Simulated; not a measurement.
NaBF$_{4}$: no result

NaBF$_{4}$ is taken as a distorted, unrelaxed cell, 12 atoms in the cell.

Computed with DFT, PBE, PAW, plane waves, scalar-relativistic.

```yaml
crystal:
  lattice:
    - [3.477916, 3.174354, -0.002775]
    - [3.460311, -3.155133, 0.028172]
    - [-0.025228, 0.033565, -6.999164]
  atoms:
    - { symbol: Na, position: [0.663393, 0.343407, 0.765462] }
    - { symbol: Na, position: [0.333438, 0.6599, 0.238158] }
    - { symbol: B, position: [0.142702, 0.824015, 0.752898] }
    - { symbol: B, position: [0.807547, 0.148198, 0.255862] }
    - { symbol: F, position: [0.302533, 0.726596, 0.896872] }
    - { symbol: F, position: [0.726018, 0.281025, 0.407831] }
    - { symbol: F, position: [0.726874, 0.273396, 0.081867] }
    - { symbol: F, position: [0.297131, 0.717814, 0.583401] }
    - { symbol: F, position: [0.20552, 0.133129, 0.751983] }
    - { symbol: F, position: [0.808489, 0.881858, 0.253728] }
    - { symbol: F, position: [0.135543, 0.207888, 0.238705] }
    - { symbol: F, position: [0.865534, 0.798632, 0.743504] }
hamiltonian:
  xc: pbe
  pseudopotentials: { kind: paw }
basis:
  ecutwfc: 420
kpoints:
  mp_grid: { grid: [3, 3, 2] }
scf:
  occupations: { method: fermi_dirac, width: 0.03 }
  lower_state_search: "off"
  algorithm: density_mixing
  max_iter: 60
  mixing: { algorithm: anderson, ndim: 1, beta: 1.0, preconditioner: kerker }
output:
  forces: true
  stress: true
```

The starting density is a sum of atomic densities corrected by a trained network, so it is already close to self-consistency.

Gaps of semilocal functionals run low against measured ones.

Wall time and machine: 15 s on 2 threads of Intel(R) Xeon(R) Platinum 8259CL CPU @ 2.50GHz (shared host), peak memory 0.41 GiB.

```
SCF iter   1: F=—  HF=-9763.018942 eV  |F-HF|=—  |Δ(HF+E_count)|=         —  Δρ=1.28e-3  dr2=1.02e-3  ethr=1.77e-3  ⟨swp⟩=6.4  Hψ=2241  notcnv=0  defer=13
SCF iter   2: F=—  HF=-9763.020354 eV  |F-HF|=—  |Δ(HF+E_count)|=   1.41e-3  Δρ=5.11e-4  dr2=2.49e-4  ethr=1.27e-6  ⟨swp⟩=3.0  Hψ=1096  notcnv=0  defer=65
SCF iter   3: F=—  HF=-9763.020372 eV  |F-HF|=—  |Δ(HF+E_count)|=   1.77e-5  Δρ=3.39e-4  dr2=1.45e-4  ethr=3.12e-7  ⟨swp⟩=2.0  Hψ=832  notcnv=0  defer=35
automatic band count: iteration 3 solves 49 bands in place of 52: the levels show a gap, and the empty bands left out lie too high to hold charge; the band table lists the bands solved (type scf.n_extra_bands for more)
SCF iter   4: F=—  HF=-9763.020362 eV  |F-HF|=—  |Δ(HF+E_count)|=   9.55e-6  Δρ=3.18e-4  dr2=8.69e-5  ethr=1.81e-7  ⟨swp⟩=2.0  Hψ=835  notcnv=0  defer=35
SCF iter   5: F=—  HF=-9763.020142 eV  |F-HF|=—  |Δ(HF+E_count)|=   2.20e-4  Δρ=2.69e-4  dr2=6.88e-5  ethr=1.09e-7  ⟨swp⟩=2.0  Hψ=835  notcnv=0  defer=35
SCF iter   6: F=—  HF=-9763.020137 eV  |F-HF|=—  |Δ(HF+E_count)|=   5.32e-6  Δρ=2.47e-4  dr2=4.93e-5  ethr=8.60e-8  ⟨swp⟩=2.0  Hψ=835  notcnv=0  defer=35
[... 47 iterations left out ...]
SCF iter  54: F=—  HF=-9763.020120 eV  |F-HF|=—  |Δ(HF+E_count)|=   5.33e-9  Δρ=1.83e-5  dr2=2.50e-7  ethr=3.35e-10  ⟨swp⟩=3.0  Hψ=841  notcnv=0  defer=35
SCF iter  55: F=—  HF=-9763.020120 eV  |F-HF|=—  |Δ(HF+E_count)|=   4.98e-9  Δρ=1.77e-5  dr2=2.34e-7  ethr=3.13e-10  ⟨swp⟩=3.0  Hψ=836  notcnv=0  defer=35
SCF iter  56: F=—  HF=-9763.020120 eV  |F-HF|=—  |Δ(HF+E_count)|=   4.54e-9  Δρ=1.71e-5  dr2=2.19e-7  ethr=2.93e-10  ⟨swp⟩=3.0  Hψ=836  notcnv=0  defer=35
SCF iter  57: F=—  HF=-9763.020120 eV  |F-HF|=—  |Δ(HF+E_count)|=   4.32e-9  Δρ=1.66e-5  dr2=2.05e-7  ethr=2.74e-10  ⟨swp⟩=3.0  Hψ=837  notcnv=0  defer=35
SCF iter  58: F=—  HF=-9763.020120 eV  |F-HF|=—  |Δ(HF+E_count)|=   4.11e-9  Δρ=1.60e-5  dr2=1.92e-7  ethr=2.56e-10  ⟨swp⟩=1.0  Hψ=1370  notcnv=0
SCF iter  59: F=—  HF=-9763.020120 eV  |F-HF|=—  |Δ(HF+E_count)|=   3.45e-9  Δρ=1.56e-5  dr2=1.81e-7  ethr=2.41e-10  ⟨swp⟩=1.0  Hψ=1366  notcnv=0
SCF iter  60: F=—  HF=-9763.020120 eV  |F-HF|=—  |Δ(HF+E_count)|=   3.24e-9  Δρ=1.51e-5  dr2=1.70e-7  ethr=2.26e-10  ⟨swp⟩=1.4  Hψ=1736  notcnv=0
did not converge after 60 iterations: dr2 = 1.70e-7 (threshold 1.00e-7), under the density mixer `anderson` [...]
```

Question: Diagnose the failure and say what to change.

Answer: The residual is still falling at the end, but too slowly: by 3.8 decades in 60 iterations (from 1.0e-03 to 1.7e-07 eV); the run has run out of iterations. The setting at fault is “linear mixing, β 1.0, Kerker”: with the default settings (MSR1 mixing, preconditioner Resta) the same cell converges in 7 iterations, with a gap of 6.68 eV on the k-mesh. Kerker's filter damps long waves as a metal needs it; this cell has a gap, so the filter holds those waves back more than necessary. Changes that cure it: iteration limit raised to 200 (69 iterations); mixing history raised to 8 (10 iterations). No help: preconditioner removed (cycles, last residual 4e+04 eV).
